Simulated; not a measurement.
Input

```yaml
crystal:
  lattice:
    - [0.0, 3.5878717688, 3.5878717688]
    - [3.5878717688, 0.0, 3.5878717688]
    - [3.5878717688, 3.5878717688, 0.0]
  atoms:
    - { symbol: Lu, position: [0.125, 0.125, 0.125] }
    - { symbol: Lu, position: [0.875, 0.875, 0.875] }
hamiltonian:
  xc: pbesol
  pseudopotentials:
    kind: paw
    paw:
      Lu: "pseudopotentials/Lu.paw"
basis:
  ecutwfc: 420
  fft_grid_basis: typed
kpoints:
  mp_grid: { grid: [9, 9, 9], shift: [0, 0, 0] }
magnetization:
  spin_polarized: false
scf:
  occupations: { method: fermi_dirac, width: 0.1 }
  lower_state_search: "off"
output:
  stress: true
```

Terminal output

```
Warning: the record states the generating functional pbe (its physics header spells it `PBE`), which answers neither for hamiltonian.xc's functional nor for the pbesol family's — results may be inconsistent (PPs are generated against a specific XC)
band count auto-derived: 31 (N_el = 50.0; filled up to band 25; 30 by the electrons, moments and atoms)
Engine: dft, aarch64-unknown-linux-gnu
Pseudopotentials: kind: paw
Pseudopotential: Lu, paw, valence charge 25, recommended cutoff 420 eV (normal) 
Functional definition: PBEsol
  exchange = pbesol_x
  correlation = pbesol_c
Crystal: 2 atoms, lattice volume = 92.372 Å³
Basis set: ecut = 420 eV, 1807 PW (Γ)
Bands: 31, of which v1, the nominal top of the filled ones, is band 25 counted from 1 (24 counted from 0)
Symmetry: 48 space group operations
Space group: Fd-3m (ITA 227), of the structure as read, at distance tolerance 4.5e-5 Å
k-points: 35 of 729
Non-local potential: Lu, projectors of the file, l = 0: 3, l = 1: 2, l = 2: 2, l = 3: 3
PAW form: soft (Blöchl's): semilocal exchange-correlation on the pseudo side does not see the compensation charge
PAW frozen core: Lu, regenerated for the run's functional, and the local potential with it (the file was generated under x = pbe(κ = 0.804, μ = 0.2195149727645171), c = pbe(β = 0.06672455060314922))
PAW one-centre angular grid: Lu, 590 points (default); XC on 64 Gauss nodes
Initial density: superposition of atomic densities (neutral atoms: chi_scale 0, normalization atom), corrected by the library's trained network
Initial wavefunctions: pseudopotential atomic-orbital guess
Functional: x = pbesol(κ = 0.804, μ = 0.12345679012345678), c = pbesol(β = 0.046)
SCF iter   1: F=—  HF=-29218.808832 eV  |F-HF|=—  |Δ(HF+E_count)|=         —  Δρ=3.79e-3  dr2=1.21e-2  ethr=1.77e-3  ⟨swp⟩=5.8  Hψ=4569  notcnv=0
SCF iter   2: F=—  HF=-29218.821079 eV  |F-HF|=—  |Δ(HF+E_count)|=   1.22e-2  Δρ=4.05e-3  dr2=9.29e-3  ethr=2.41e-5  ⟨swp⟩=3.3  Hψ=3664  notcnv=0
SCF iter   3: F=—  HF=-29218.803508 eV  |F-HF|=—  |Δ(HF+E_count)|=   1.76e-2  Δρ=1.50e-3  dr2=1.84e-3  ethr=1.86e-5  ⟨swp⟩=3.1  Hψ=2592  notcnv=0
SCF iter   4: F=—  HF=-29218.802871 eV  |F-HF|=—  |Δ(HF+E_count)|=   6.37e-4  Δρ=2.17e-4  dr2=2.98e-5  ethr=3.68e-6  ⟨swp⟩=2.9  Hψ=2942  notcnv=0
SCF iter   5: F=—  HF=-29218.802871 eV  |F-HF|=—  |Δ(HF+E_count)|=   1.14e-7  Δρ=8.26e-5  dr2=4.65e-6  ethr=5.96e-8  ⟨swp⟩=2.1  Hψ=1975  notcnv=0
SCF iter   6: F=—  HF=-29218.802867 eV  |F-HF|=—  |Δ(HF+E_count)|=   4.31e-6  Δρ=8.61e-6  dr2=3.33e-8  ethr=2.00e-10  ⟨swp⟩=6.9  Hψ=8208  notcnv=0
SCF iter   7: F=-29218.802866 eV  HF=-29218.802866 eV  |F-HF|=9.53e-10  |Δ(HF+E_count)|=   2.02e-7  Δρ=1.41e-6  dr2=3.31e-9  ethr=6.67e-11  ⟨swp⟩=6.8  Hψ=5828  notcnv=0
SCF 1 converged in 7 iterations: F = -29218.802866 eV  dr2 = 3.31e-9
SCF converged after 7 iterations
Free energy (F): -29218.802866 eV
Harris-Foulkes:  -29218.802866 eV  (|F-HF|=9.53e-10)
Internal energy: -29218.652804 eV  (E = F + TS)
E sigma→0 (E₀):  -29218.727835 eV
Entropy (-TS):   -0.150062 eV (-75.031 meV/atom)
Fermi energy:    7.364186 eV
--- Per-component energies (eV) ---
  E_band       = -359.367479
  E_kinetic    = 829.533158
  E_local      = -16503.041985  (includes V_loc(G=0)·N_el)
  E_nonlocal   = 1170.684102
  E_hartree    = 6978.155821
  E_xc         = -426.772699
  E_vxc        = -506.886216  (∫ρ·V_xc dr)
  E_paw        = -14513.502860  (= ΣΔE_a)
  E_vpaw       = 694.036562  (= ΣTr[D̂ρ^β])
  E_aug_tail   = 0.000063  (compensation charges beyond the density's cutoff)
  E_ewald      = -6756.092739
  E_core_change = 2.384335  (= ΣΔE_core)
  E_smearing   = -0.150062  (= −TS)
  E_closure    = -0.000000  (closes the sum)
  Σ components = -29218.802866   (vs F -29218.802866, Δ=0.00e0)
--- Stress (GPa, compression-positive) ---
        0.026027      -0.000000       0.000000
       -0.000000       0.026027       0.000000
       -0.000000       0.000000       0.026027
  P = ⅓ Tr σ = 0.0260 GPa (0.260 kbar)
```

The PBEsol equation of state behind this (2 atoms in its input) took 3.6 s on 2 threads (processor not recorded). The program was a development build.
